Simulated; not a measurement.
# AlBO3: from the start to rest, part 2 of 2

Aim: in AlBO3, a borrowed structure type, volume estimated, relax cell and atoms, then read levels, charges and fields where it ends.

DFT, PBEsol, no spin polarisation, plane waves, PAW. Relaxing cell and atoms. The steps go on from the part before.

## 3. The output, continued

The log, continued:

```text
SCF iter   2: F=—  HF=-4731.972337 eV  |F-HF|=—  |Δ(HF+E_count)|=   4.05e-4  Δρ=1.17e-3  dr2=5.44e-4  ethr=3.72e-6  ⟨swp⟩=1.0  Hψ=1710  notcnv=0
SCF iter   3: F=—  HF=-4731.972210 eV  |F-HF|=—  |Δ(HF+E_count)|=   1.27e-4  Δρ=1.95e-4  dr2=1.78e-5  ethr=1.13e-6  ⟨swp⟩=2.0  Hψ=2542  notcnv=0
SCF iter   4: F=—  HF=-4731.972207 eV  |F-HF|=—  |Δ(HF+E_count)|=   2.92e-6  Δρ=7.43e-5  dr2=2.39e-6  ethr=3.70e-8  ⟨swp⟩=2.0  Hψ=2575  notcnv=0
SCF iter   5: F=-4731.972207 eV  HF=-4731.972207 eV  |F-HF|=1.20e-8  |Δ(HF+E_count)|=   7.78e-9  Δρ=1.88e-5  dr2=2.01e-7  ethr=2.08e-9  ⟨swp⟩=10.6  Hψ=11920  notcnv=0
SCF 5 converged in 5 iterations: F = -4731.972207 eV  dr2 = 2.01e-7
relax step   5: F+E_penalty+E_count = -4731.97220734 eV  Δ(F+E_penalty+E_count) = -5.448e-3 eV  max|allowed force component| = 3.518e-3 eV/Å  Δτ_max = 0.0113 Å  P = +0.001 GPa  Ω = 79.237 Å³  energy of the carried Pulay correction = -1.884e-2 eV  (5 SCF iters, dr2 threshold 1.00e-6 eV, accepted)
Initial wavefunctions: pseudopotential atomic-orbital guess (no wavefunctions were taken with the density)
iter 1 solved again at ethr=9.23e-8 eV; its pass at ethr=3.10e-3 eV (dr2=4.43e-5 eV) is discarded
SCF iter   1: F=—  HF=-4731.995004 eV  |F-HF|=—  |Δ(HF+E_count)|=         —  Δρ=4.84e-4  dr2=2.41e-5  ethr=9.23e-8  ⟨swp⟩=3.0  Hψ=13281  notcnv=0
preconditioner: auto → Resta (q_TF=auto, 2.510 Å⁻¹)  ε∞=3.6  [insulator: Δε(μ)=5.935 eV  Ē_g=17.810 eV  σ=0.100 eV  W_gap=1.00  n_scr=20 (ndim 8)  ℏωp=28.9 eV  f_vac=0.000  D(μ)=0.00/eV (n_scr^D=0)  ε∞_Penn≈3.6]
SCF iter   2: F=—  HF=-4731.995060 eV  |F-HF|=—  |Δ(HF+E_count)|=   5.62e-5  Δρ=2.30e-4  dr2=5.31e-6  ethr=5.03e-8  ⟨swp⟩=2.0  Hψ=2579  notcnv=0
SCF iter   3: F=—  HF=-4731.995083 eV  |F-HF|=—  |Δ(HF+E_count)|=   2.25e-5  Δρ=6.48e-5  dr2=3.88e-7  ethr=1.11e-8  ⟨swp⟩=2.0  Hψ=2900  notcnv=0
SCF iter   4: F=—  HF=-4731.995085 eV  |F-HF|=—  |Δ(HF+E_count)|=   1.94e-6  Δρ=3.16e-6  dr2=3.91e-9  ethr=8.08e-10  ⟨swp⟩=2.8  Hψ=2809  notcnv=0
SCF iter   5: F=—  HF=-4731.995085 eV  |F-HF|=—  |Δ(HF+E_count)|=   2.76e-9  Δρ=1.11e-6  dr2=6.68e-10  ethr=8.15e-12  ⟨swp⟩=2.0  Hψ=2662  notcnv=0
SCF iter   6: F=-4731.995085 eV  HF=-4731.995085 eV  |F-HF|=1.64e-11  |Δ(HF+E_count)|=  9.73e-11  Δρ=3.21e-7  dr2=6.88e-11  ethr=1.00e-12  ⟨swp⟩=5.9  Hψ=8833  notcnv=0
SCF 6 converged in 6 iterations: F = -4731.995085 eV  dr2 = 6.88e-11
relax step   6: F+E_penalty+E_count = -4731.99508461 eV  Δ(F+E_penalty+E_count) = -2.288e-2 eV  max|allowed force component| = 3.546e-3 eV/Å  Δτ_max = 0.0000 Å  P = +0.480 GPa  Ω = 79.237 Å³  stress off target by 5.58e-1 GPa  SCF on the basis re-selected at this cell (its energy is not comparable with the rows above)  (6 SCF iters)
basis re-selected at this cell: Δ(F+E_penalty+E_count) = -2.288e-2 eV, ΔP = +0.479 GPa vs the last step (what re-selecting the basis moved, of the pressure what is left beyond the Pulay correction that the steps carried, after the strain that the cell walked since its last selection, with what the two solves' SCF thresholds leave and, on support functions, any second-order correction that the steps lacked; it is no measure of the basis error at this ecutwfc). This SCF's stress stands 5.58e-1 GPa from its target on what of the cell is left free (relax.cell.stress_tol is 5.00e-2 GPa) and its largest allowed force component is 3.55e-3 eV/Å (relax.f_tol is 1.00e-2 eV/Å): not within both, so this SCF does not close the relaxation
Crystal: 10 atoms, lattice volume = 79.415 Å³
iter 1 solved again at ethr=2.47e-7 eV; its pass at ethr=3.10e-3 eV (dr2=1.19e-4 eV) is discarded
SCF iter   1: F=—  HF=-4731.994251 eV  |F-HF|=—  |Δ(HF+E_count)|=         —  Δρ=4.24e-4  dr2=1.19e-4  ethr=2.47e-7  ⟨swp⟩=2.0  Hψ=7048  notcnv=0
preconditioner: auto → Resta (q_TF=auto, 2.509 Å⁻¹)  ε∞=3.6  [insulator: Δε(μ)=5.927 eV  Ē_g=17.785 eV  σ=0.100 eV  W_gap=1.00  n_scr=20 (ndim 8)  ℏωp=28.9 eV  f_vac=0.000  D(μ)=0.00/eV (n_scr^D=0)  ε∞_Penn≈3.6]
SCF iter   2: F=—  HF=-4731.994212 eV  |F-HF|=—  |Δ(HF+E_count)|=   3.91e-5  Δρ=1.32e-4  dr2=1.05e-5  ethr=2.47e-7  ⟨swp⟩=2.0  Hψ=2587  notcnv=0
SCF iter   3: F=—  HF=-4731.994210 eV  |F-HF|=—  |Δ(HF+E_count)|=   1.30e-6  Δρ=6.45e-5  dr2=2.87e-6  ethr=2.18e-8  ⟨swp⟩=1.0  Hψ=1700  notcnv=0
SCF iter   4: F=-4731.994210 eV  HF=-4731.994210 eV  |F-HF|=1.72e-8  |Δ(HF+E_count)|=   2.43e-8  Δρ=8.61e-6  dr2=4.43e-8  ethr=1.62e-9  ⟨swp⟩=7.3  Hψ=11361  notcnv=0
SCF 7 converged in 4 iterations: F = -4731.994210 eV  dr2 = 4.43e-8
relax step   7: F+E_penalty+E_count = -4731.99421027 eV  Δ(F+E_penalty+E_count) = +8.743e-4 eV  max|allowed force component| = 9.528e-4 eV/Å  Δτ_max = 0.0004 Å  P = +0.007 GPa  Ω = 79.415 Å³  energy of the carried Pulay correction = -1.164e-3 eV  (4 SCF iters, dr2 threshold 7.79e-7 eV, accepted)
iter 1 solved again at ethr=3.98e-8 eV; its pass at ethr=3.10e-3 eV (dr2=1.91e-5 eV) is discarded
SCF iter   1: F=—  HF=-4731.995549 eV  |F-HF|=—  |Δ(HF+E_count)|=         —  Δρ=9.02e-5  dr2=2.63e-7  ethr=3.98e-8  ⟨swp⟩=3.1  Hψ=13501  notcnv=0
preconditioner: auto → Resta (q_TF=auto, 2.509 Å⁻¹)  ε∞=3.6  [insulator: Δε(μ)=5.930 eV  Ē_g=17.787 eV  σ=0.100 eV  W_gap=1.00  n_scr=20 (ndim 8)  ℏωp=28.9 eV  f_vac=0.000  D(μ)=0.00/eV (n_scr^D=0)  ε∞_Penn≈3.6]
SCF iter   2: F=—  HF=-4731.995558 eV  |F-HF|=—  |Δ(HF+E_count)|=   8.66e-6  Δρ=4.53e-5  dr2=7.35e-8  ethr=5.47e-10  ⟨swp⟩=2.6  Hψ=2864  notcnv=0
SCF iter   3: F=—  HF=-4731.995562 eV  |F-HF|=—  |Δ(HF+E_count)|=   4.40e-6  Δρ=6.04e-6  dr2=6.77e-9  ethr=1.53e-10  ⟨swp⟩=2.9  Hψ=3018  notcnv=0
SCF iter   4: F=—  HF=-4731.995562 eV  |F-HF|=—  |Δ(HF+E_count)|=   4.73e-8  Δρ=1.10e-6  dr2=4.88e-10  ethr=1.41e-11  ⟨swp⟩=2.0  Hψ=2570  notcnv=0
SCF iter   5: F=-4731.995562 eV  HF=-4731.995562 eV  |F-HF|=3.37e-11  |Δ(HF+E_count)|=   1.72e-9  Δρ=3.02e-7  dr2=5.00e-11  ethr=1.00e-12  ⟨swp⟩=8.4  Hψ=8240  notcnv=0
SCF 8 converged in 5 iterations: F = -4731.995562 eV  dr2 = 5.00e-11
relax step   8: F+E_penalty+E_count = -4731.99556233 eV  Δ(F+E_penalty+E_count) = -1.352e-3 eV  max|allowed force component| = 9.546e-4 eV/Å  Δτ_max = 0.0000 Å  P = +0.020 GPa  Ω = 79.415 Å³  stress off target by 3.74e-2 GPa  SCF on the basis re-selected at this cell (its energy is not comparable with the rows above)  (5 SCF iters)
basis re-selected at this cell: Δ(F+E_penalty+E_count) = -1.352e-3 eV, ΔP = +0.012 GPa vs the last step (what re-selecting the basis moved, of the pressure what is left beyond the Pulay correction that the steps carried, after the strain that the cell walked since its last selection, with what the two solves' SCF thresholds leave and, on support functions, any second-order correction that the steps lacked; it is no measure of the basis error at this ecutwfc). This SCF's stress stands 3.74e-2 GPa from its target on what of the cell is left free (relax.cell.stress_tol is 5.00e-2 GPa) and its largest allowed force component is 9.55e-4 eV/Å (relax.f_tol is 1.00e-2 eV/Å): within both
SCF converged after 5 iterations
Free energy (F): -4731.995562 eV
Harris-Foulkes:  -4731.995562 eV  (|F-HF|=3.37e-11)
Internal energy: -4731.995562 eV  (E = F + TS)
E sigma→0 (E₀):  -4731.995562 eV
Fermi energy:    10.174100 eV
--- Per-component energies (eV) ---
  E_band       = -4.258194
  E_kinetic    = 1217.420457
  E_local      = -2067.867759  (includes V_loc(G=0)·N_el)
  E_nonlocal   = 332.585259
  E_hartree    = 723.613546
  E_xc         = -583.808119
  E_vxc        = -700.975550  (∫ρ·V_xc dr)
  E_paw        = -1979.378873  (= ΣΔE_a)
  E_vpaw       = -232.663045  (= ΣTr[D̂ρ^β])
  E_aug_tail   = 0.015295  (compensation charges beyond the density's cutoff)
  E_ewald      = -2374.854796
  E_core_change = 0.279427  (= ΣΔE_core)
  E_smearing   = -0.000000  (= −TS)
  E_closure    = 0.000000  (closes the sum)
  Σ components = -4731.995562   (vs F -4731.995562, Δ=0.00e0)
--- Forces (eV/Å), atoms counted from 1 ---
  atom   1  Al     0.00002747     0.00033993    -0.00054916
  atom   2  Al    -0.00036525     0.00009800    -0.00095454
  atom   3  B      0.00066534    -0.00020106    -0.00028292
  atom   4  B     -0.00083296     0.00040131    -0.00003364
  atom   5  O      0.00010199     0.00032399     0.00009460
  atom   6  O     -0.00046781    -0.00017232     0.00038773
  atom   7  O     -0.00041082    -0.00048437     0.00052177
  atom   8  O      0.00009385    -0.00018626     0.00045202
  atom   9  O      0.00046118    -0.00041664    -0.00007498
  atom  10  O      0.00072768     0.00029773     0.00043925
  max |Σ_I F_I| component: 6.66e-7 eV/Å
--- Stress (GPa, compression-positive) ---
        0.010189      -0.000438      -0.000928
       -0.000438       0.011303      -0.002560
       -0.000928      -0.002571       0.037119
  P = ⅓ Tr σ = 0.0195 GPa (0.195 kbar)
--- Band table (eV; the first three rows and the last of 50) ---
  k-point 0: bands = ["-12.9661", "-11.5000", "-10.4871", "-10.3521", "-10.2825", "-10.1479", "-0.2040", "0.1866", "0.3070", "0.5473", "1.3120", "1.3793", "1.9109", "3.8462", "3.8503", "4.1995", "4.6243", "5.0747", "5.1091", "5.6834", "6.0289", "6.2677", "6.7916", "7.0674", "13.2950", "14.3704", "15.1562", "17.8795", "18.2981", "18.9137", "19.5052", "20.0696", "20.3190", "20.5331"]
  k-point 1: bands = ["-12.5858", "-11.9824", "-10.5258", "-10.4382", "-10.2124", "-10.1286", "-0.1884", "0.0067", "0.8042", "1.2632", "1.4384", "1.5993", "1.9528", "3.2672", "4.0764", "4.2759", "4.6089", "4.7691", "4.9246", "5.2137", "5.9724", "6.2882", "6.3920", "6.7789", "13.4431", "14.2591", "15.7556", "17.2949", "18.4828", "19.1162", "19.2842", "19.7851", "20.1192", "20.5620"]
  k-point 2: bands = ["-12.5858", "-11.9824", "-10.5257", "-10.4383", "-10.2125", "-10.1285", "-0.1884", "0.0067", "0.8042", "1.2632", "1.4385", "1.5993", "1.9529", "3.2671", "4.0764", "4.2760", "4.6090", "4.7691", "4.9246", "5.2136", "5.9724", "6.2882", "6.3921", "6.7788", "13.4432", "14.2590", "15.7556", "17.2949", "18.4824", "19.1164", "19.2845", "19.7851", "20.1193", "20.5617"]
  k-point 49: bands = ["-12.0693", "-11.8687", "-10.8417", "-10.5832", "-10.5205", "-10.2942", "-0.3483", "0.1238", "1.4291", "1.4892", "1.5460", "1.7078", "2.4828", "2.9209", "3.3597", "3.8153", "4.5340", "4.7324", "5.2036", "5.6221", "5.8684", "6.0891", "6.7423", "6.9158", "13.7516", "14.3385", "16.4503", "16.8668", "17.4465", "17.8180", "19.3510", "19.5939", "20.4021", "20.8013"]
--- Relaxed structure (6 steps of the walk, 6 accepted, 2 SCFs on fresh bases) ---
  F+E_penalty+E_count = -4731.99556233 eV   max|allowed force component| = 9.546e-4 eV/Å   (the final SCF, on the basis selected at the relaxed cell)
  cell:  # Å, volume = 79.4152 Å³
    - [4.475265548917036, -2.1277730559299782e-5, 7.444756493393432e-6]
    - [-2.237650878183304, 3.87567093131335, 5.7344277791099556e-5]
    - [-2.23763516055913, 1.2919551458791647, 4.578682615502378]
  atoms:
    - { symbol: Al, position: [0.9816140572988676, 0.005229815442186203, 0.9846428551742004] }
    - { symbol: Al, position: [0.48162280843075794, 0.505233068903793, 0.48464662358255356] }
    - { symbol: B, position: [0.23161468132303356, 0.7552416623640075, 0.7346346903009044] }
    - { symbol: B, position: [0.7316135877656311, 0.2552350360289014, 0.2346302954546012] }
    - { symbol: O, position: [0.9228724919497757, 0.7552404071229726, 0.7346310741274866] }
    - { symbol: O, position: [0.23162232602478755, 0.4465038629122421, 0.7346316554260643] }
    - { symbol: O, position: [0.5403621086054908, 0.06398785909825222, 0.7346231593804902] }
    - { symbol: O, position: [0.04035349662196143, 0.2552431320135895, 0.23462605671982395] }
    - { symbol: O, position: [0.7316083522713266, 0.5639775654070756, 0.23463416121648253] }
    - { symbol: O, position: [0.4228620897083664, 0.9464935907069782, 0.2346234286173908] }
--- Löwdin populations: 10 sites ---
  site symbol       q [e]
     0     Al      1.7193
     1     Al      1.7193
     2      B      2.4159
     3      B      2.4159
     4      O      6.5652
     5      O      6.5652
     6      O      6.5652
     7      O      6.5652
     8      O      6.5652
     9      O      6.5652
  spilling = 0.007053 (of n_electrons = 48.000000)
```

It took 68 s on 2 threads of Arm Neoverse V1, shared host; peak memory 0.39 GiB.

The steps of the relaxation:

| step | energy from step 1 (eV/cell) | largest force component (eV/Å) | pressure (GPa) | volume (Å³) |
| --- | --- | --- | --- | --- |
| 1 | 0.0000 | 3.3618 | 11.58 | 76.34 |
| 2 | -0.6216 | 2.2146 | 4.24 | 77.88 |
| 3 | -0.8551 | 0.1744 | -0.95 | 79.92 |
| 4 | -0.8727 | 0.1096 | -0.03 | 79.14 |
| 5 | -0.8782 | 0.0035 | 0.00 | 79.24 |
| 6 | -0.9011 | 0.0035 | 0.48 | 79.24 |
| 7 | -0.9002 | 0.0010 | 0.01 | 79.42 |
| 8 | -0.9015 | 0.0010 | 0.02 | 79.42 |

Step 1 is the start. Steps 6, 8 repeat the geometry before on a plane-wave basis chosen anew for that cell, so the energy can jump there without any move; the table keeps such jumps.

| input's cell | before | after | change |
| --- | --- | --- | --- |
| a (Å) | 4.409 | 4.475 | +1.5 % |
| b (Å) | 4.417 | 4.475 | +1.3 % |
| c (Å) | 5.194 | 5.257 | +1.2 % |
| α (°) | 64.93 | 64.81 | -0.12° |
| β (°) | 115.17 | 115.19 | +0.02° |
| γ (°) | 120.02 | 120.00 | -0.02° |
| volume (Å³/atom) | 7.63 | 7.94 | +4.0 % |

The atom that moved most is O7, by 0.13 Å, apart from the change of the cell.

## 4. Density of states

Counts of states in windows (eV from the Fermi level; tetrahedra), total and projected:

| from | to | total | Al s | Al p | B p | O s | O p |
| --- | --- | --- | --- | --- | --- | --- | --- |
| -7.0 | -6.5 | 1.79 | 0.03 | 0.09 | 0.12 | 0.08 | 1.44 |
| -6.5 | -6.0 | 2.01 | 0.04 | 0.08 | 0.13 | 0.07 | 1.68 |
| -6.0 | -5.5 | 3.50 | 0.03 | 0.20 | 0.12 | 0.06 | 3.04 |
| -5.5 | -5.0 | 3.11 | 0.01 | 0.11 | 0.06 | 0.05 | 2.84 |
| -5.0 | -4.5 | 2.24 | 0.00 | 0.04 | 0.03 | 0.02 | 2.11 |
| -4.5 | -4.0 | 2.69 | 0.00 | 0.03 | 0.03 | 0.03 | 2.57 |
| -4.0 | -3.5 | 2.63 | 0.01 | 0.02 | 0.05 | 0.01 | 2.51 |
| -3.5 | -3.0 | 2.77 | 0.01 | 0.01 | 0.05 | 0.01 | 2.66 |
| -3.0 | -2.5 | 0.00 | 0.00 | 0.00 | 0.00 | 0.00 | 0.00 |
| -2.5 | -2.0 | 0.00 | 0.00 | 0.00 | 0.00 | 0.00 | 0.00 |
| -2.0 | -1.5 | 0.00 | 0.00 | 0.00 | 0.00 | 0.00 | 0.00 |
| -1.5 | -1.0 | 0.00 | 0.00 | 0.00 | 0.00 | 0.00 | 0.00 |
| -1.0 | -0.5 | 0.00 | 0.00 | 0.00 | 0.00 | 0.00 | 0.00 |
| -0.5 | 0.0 | 0.00 | 0.00 | 0.00 | 0.00 | 0.00 | 0.00 |
| 0.0 | 0.5 | 0.00 | 0.00 | 0.00 | 0.00 | 0.00 | 0.00 |
| 0.5 | 1.0 | 0.00 | 0.00 | 0.00 | 0.00 | 0.00 | 0.00 |
| 1.0 | 1.5 | 0.00 | 0.00 | 0.00 | 0.00 | 0.00 | 0.00 |
| 1.5 | 2.0 | 0.00 | 0.00 | 0.00 | 0.00 | 0.00 | 0.00 |
| 2.0 | 2.5 | 0.00 | 0.00 | 0.00 | 0.00 | 0.00 | 0.00 |
| 2.5 | 3.0 | 0.00 | 0.00 | 0.00 | 0.00 | 0.00 | 0.00 |
| 3.0 | 3.5 | 0.60 | 0.04 | 0.01 | 0.41 | 0.01 | 0.09 |
| 3.5 | 4.0 | 1.45 | 0.08 | 0.07 | 0.95 | 0.04 | 0.25 |
| 4.0 | 4.5 | 1.54 | 0.15 | 0.10 | 0.85 | 0.09 | 0.27 |
| 4.5 | 5.0 | 0.46 | 0.05 | 0.03 | 0.25 | 0.02 | 0.09 |
| 5.0 | 5.5 | 0.50 | 0.11 | 0.06 | 0.12 | 0.10 | 0.08 |

On the mesh the valence top lies at -3.00 eV and the conduction bottom at 2.93 eV on this scale.

## 5. Atomic charges

By element, from the tables in the log (a charge is positive for electrons lost): Löwdin charges also hold the electrons that the projection spills.

| element | atoms | Löwdin charge (e) |
| --- | --- | --- |
| Al | 2 | +1.28 |
| B | 2 | +0.58 |
| O | 6 | -0.56 |

The Löwdin projection spills 0.7 % of the electrons and depends on the orbitals chosen; where it disagrees with Bader's partition, neither is an observable.

## 6. Maps of the fields

Maps in the plane spanned by a and b at height 0.235 along c (axes of the input's cell), one cell: a runs left to right (14 points from zero), b bottom to top (14 points), 120° apart. Near the nuclei they are pseudo-fields.

Valence density. Ten steps from '0' (0.10 e/Å³) to '9' (7.57 e/Å³), finer at the low end (step k begins (100^(k/10) - 1)/99 of the way up):
```
10147998520011
11247986300012
21246653102343
20123321135765
20011111368985
10011012589974
22332113699853
45653113677643
78863113466545
99852002443367
99730013443568
87410245654568
54212578753345
21125899742123
```

ELF. Ten even steps from '0' (0.00) to '9' (0.86):
```
10289628830001
11389899610012
40279997103688
50147761168999
30011111798799
10011116993596
13675118975883
68996127999952
98995014789338
53883001330089
36971012420398
99820368982588
98305999982379
52159946961146
```

Atoms within 0.2 Å of the plane, in fractions of a and b: B at (0.73, 0.26), O at (0.04, 0.26), O at (0.73, 0.56), O at (0.42, 0.95).

Scans along the contacts give these minima of the density:

| contact | length (Å) | minimum at (fraction) | density (e/Å³) | ELF |
| --- | --- | --- | --- | --- |
| B4–O8 | 1.382 | none clear | – | – |
| Al2–O7 | 1.927 | none clear | – | – |

```
fraction  B4–O8  Al2–O7
     0.2  0.708  0.0681
     0.3   1.11   0.144
     0.4   1.52   0.304
     0.5   2.04   0.554
     0.6   3.01    1.06
     0.7   4.51    2.32
     0.8   6.07    4.78
```

(Smooth valence density in e/Å³ at fractions of each contact.)

## 7. Summary of results

What follows sums up all 2 parts.

| quantity | value |
| --- | --- |
| moves | 5 |
| energy gained | 87.7 meV/atom |
| largest move | 0.13 Å (O7) |
| space group (0.01 Å), before / after | P1 / R-3c |
| cell | a = 4.475 Å, b = 4.475 Å, c = 5.257 Å, α = 64.81°, β = 115.19°, γ = 120.00° |
| volume | 7.94 Å³/atom (+4.0 %) |
| pressure at the end | 0.02 GPa |
| formation energy (elements from separate runs) | -2.79 eV/atom |
| gap (mesh) | 5.93 eV, indirect |
| least direct gap | 6.07 eV |

The volume grew by 4.0 %, and the largest move of an atom is 0.13 Å apart from the change of the cell; the energy fell by 87.7 meV per atom. Within 0.01 Å the space group went from P1 to R-3c. There is a gap of 5.93 eV, with the least direct gap at 6.07 eV; within 0.7 eV of the edges the states project mainly on O p (96 %) below and B p (67 %) and O p (16 %) above. Gaps from semilocal functionals tend to lie below the measured ones. Set against separate runs on the elements (Al fcc, alpha-rhombohedral (B12), O2 molecule), it forms at -2.79 eV per atom, a bound cell by that test.
